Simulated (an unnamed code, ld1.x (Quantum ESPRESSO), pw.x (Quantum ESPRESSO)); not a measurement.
**Rb (Z = 37): does the ultrasoft potential hold in the solid?**

ld1.x (Quantum ESPRESSO) 7.5 input, shortened:

```
&input
   title='Rb', zed=37., rel=1, dft='PBE', iswitch=3,
   config='[Kr] 4d-2 5s1 5p0'
 /
 &inputp
   pseudotype=3, tm=.true., lloc=-1, rcloc=2.40,
   nlcc=.true., rcore=2.35,
   which_augfun='PSQ', rmatch_augfun_nc=.true.
 /
5
4S  1  0   2.00   0.00  2.20  2.55  0.0
5S  2  0   1.00   0.00  2.20  2.55  0.0
4P  2  1   6.00   0.00  2.35  3.05  0.0
5P  3  1   0.00   0.00  2.35  3.05  0.0
4D  3  2  -2.00  -0.20  1.80  2.45  0.0
 &test
   configts(1)='4s2 4p6 5s1 5p0'
 /
```

Atomic tests: configuration tests: 2 of 5 tests not solved or not reliable; lowest eigenvalue of the overlap operator: -8.28 (p channel); it is negative, so in a basis up to 400 Ry S is not positive definite; density cutoff estimated by the generator: 111 Ry.

Crystal test: bcc Rb in pw.x 7.5, no spin, 8³ k-points, Fermi–Dirac smearing 0.01 Ry, cutoffs 40/320 Ry. The lattice is a test structure that the element need not adopt, and mesh and smearing are coarse.

pw.x input:

```
&control
  calculation='scf', prefix='x', pseudo_dir='./', outdir='./tmp', tstress=.true., disk_io='low'
/
&system
  ibrav=0, nat=1, ntyp=1, ecutwfc=40, ecutrho=320, nbnd=12,
  occupations='smearing', smearing='fd', degauss=0.01
/
&electrons
  conv_thr=1e-09, mixing_beta=0.4, electron_maxstep=70
/
ATOMIC_SPECIES
Rb 1.0 Rb.UPF
CELL_PARAMETERS angstrom
  -2.84181503 2.84181503 2.84181503
  2.84181503 -2.84181503 2.84181503
  2.84181503 2.84181503 -2.84181503
ATOMIC_POSITIONS crystal
Rb 0.0000 0.0000 0.0000
K_POINTS automatic
8 8 8 0 0 0
```

```bash
pw.x < Rb.scf.in > Rb.scf.out
```

How does the run end?

Failed (cdiaghg: S matrix not positive definite). The atomic test gives a lowest overlap eigenvalue of -8.28 in the p channel. The ghost test of this file was not conclusive. Its overlap operator is not positive definite. Atomic configuration tests: 2 of 5 tests not solved or not reliable. The logarithmic derivative shows an extra or strongly shifted pseudo pole above the reference energy (p near 1.13 Ry). The log shows:

```
Message from routine setup:
     using ibrav=0 with symmetry is DISCOURAGED, use correct ibrav instead
     lattice parameter (alat)  =       9.3015  a.u.
     unit-cell volume          =     619.5039 (a.u.)^3
     number of electrons       =         9.00
     number of Kohn-Sham states=           12
     kinetic-energy cutoff     =      40.0000  Ry
     charge density cutoff     =     320.0000  Ry
     scf convergence threshold =      1.0E-09
     Exchange-correlation= PBE
     number of k points=    29  Fermi-Dirac smearing, width (Ry)=  0.0100
     iteration #  1     ecut=    40.00 Ry     beta= 0.40
     Error in routine cdiaghg (42):
     S matrix not positive definite
```
